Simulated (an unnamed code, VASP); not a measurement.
# One calculation of TlCl, two programs

File POSCAR:

```
TlCl
1.0
    4.0418995054      0.0000000000      0.0000000000
    0.0000000000      4.0418995054      0.0000000000
    0.0000000000      0.0000000000      3.7113120931
Tl Cl
1 1
Direct
    0.0000000000      0.0000000000      0.0000000000
    0.5000000000      0.5000000000      0.5000000000
```

File INCAR.step1:

```
PREC     = Accurate       # precision mode
ENCUT    = 520            # plane-wave cutoff, eV
EDIFF    = 1E-5           # SCF threshold, eV
ISMEAR   = 0              # smearing method
SIGMA    = 0.01           # smearing width, eV
LREAL    = False          # projectors in reciprocal space
LASPH    = True           # aspherical terms in the spheres
NELM     = 100            # most SCF steps
ALGO     = Normal         # electronic algorithm
ISIF     = 2              # what is computed and relaxed
LWAVE    = True           # write WAVECAR
LCHARG   = False          # write CHGCAR
NBANDS   = 17             # bands
GGA      = PE             # functional
```

INCAR.step2

```
PREC     = Accurate       # precision mode
ENCUT    = 520            # plane-wave cutoff, eV
EDIFF    = 1E-6           # SCF threshold, eV
ISMEAR   = 0              # smearing method
SIGMA    = 0.01           # smearing width, eV
LREAL    = False          # projectors in reciprocal space
LASPH    = True           # aspherical terms in the spheres
NELM     = 100            # most SCF steps
ALGO     = Normal         # electronic algorithm
ISIF     = 2              # what is computed and relaxed
LWAVE    = False          # write WAVECAR
LCHARG   = False          # write CHGCAR
GGA      = PE             # functional
LHFCALC  = True           # exact exchange
HFSCREEN = 0.2079         # screening, 1/A
PRECFOCK = Normal       
NBANDS   = 17             # bands
ISTART   = 1
```

The input KPOINTS:

```
regular mesh
0
Gamma
  4 4 4
```

Input for the unnamed code:

```yaml
crystal:
  lattice:
    - [4.0418995054, 0.0, 0.0]
    - [0.0, 4.0418995054, 0.0]
    - [0.0, 0.0, 3.7113120931]
  atoms:
    - { symbol: Tl, position: [0.0, 0.0, 0.0] }
    - { symbol: Cl, position: [0.5, 0.5, 0.5] }
kpoints:
  mp_grid: { grid: [4, 4, 4] }
  band_path:
    path:
      - [0.0, 0.0, 0.0]
      - [0.0, 0.5, 0.0]
      - [0.5, 0.5, 0.0]
      - [0.5, 0.5, 0.5]
      - [0.0, 0.0, 0.5]
    npoints: 1
hamiltonian:
  xc: hse06
scf:
  occupations: { method: fixed }
  n_extra_bands: 4
output:
  forces: true
  stress: true
  eigenvalues: true
  write_density: true
  write_potential: true
  elf: true
  volumetric_format: npy
```

Change from the starting cell: epitaxial_xy strain +5.3%.

Alike in both runs: task single point; functional HSE06; k mesh 4 × 4 × 4; no spin polarisation.

|  | VASP | unnamed code |
| --- | --- | --- |
| version | VASP 6.6.1 | unnamed code |
| potentials or method | VASP PAW PBE potentials, release 64 (Tl_d, Cl) | plane waves, PAW |
| plane-wave cutoff (eV) | 520 | 420 |
| occupations | gaussian, width 0.01 eV | fixed |
| valence electrons in the cell | 20 | 20 |

|  | VASP | unnamed code | unnamed code less VASP |
| --- | --- | --- | --- |
| gap on the k mesh at the Fermi level (eV) | 2.67 | 2.67 | -0.005 |
| pressure (GPa) | -0.8 | -0.7 | +0.07 |
| largest component of the traceless stress (GPa) | 1.68 | 1.68 | -0.001 |

The unnamed code warned: «stress_exchange_threshold_loose».

Caveats: the k mesh is coarse (spacing up to 0.42 Å⁻¹), so the values aren't converged, least of all with exact exchange; the PAW data sets were made with another functional, which shifts forces and pressure a little (VASP); spin-orbit coupling is left out, which as a rule narrows the gap of such compounds by several tenths of an eV. A k mesh can miss the band edges.

Cost of the runs:

- unnamed code: 14 s of wall time on 4 threads of an Arm Neoverse V1, started by `dft run input.yaml --threads 4 --pin off --max-ram 3686MiB --backend cpu --events-out ev --progress --plain --runs-dir out`.

Each run was timed once on a host shared with other jobs, which can slow it. A time includes anything else that the run computed. The unnamed code was a development build.
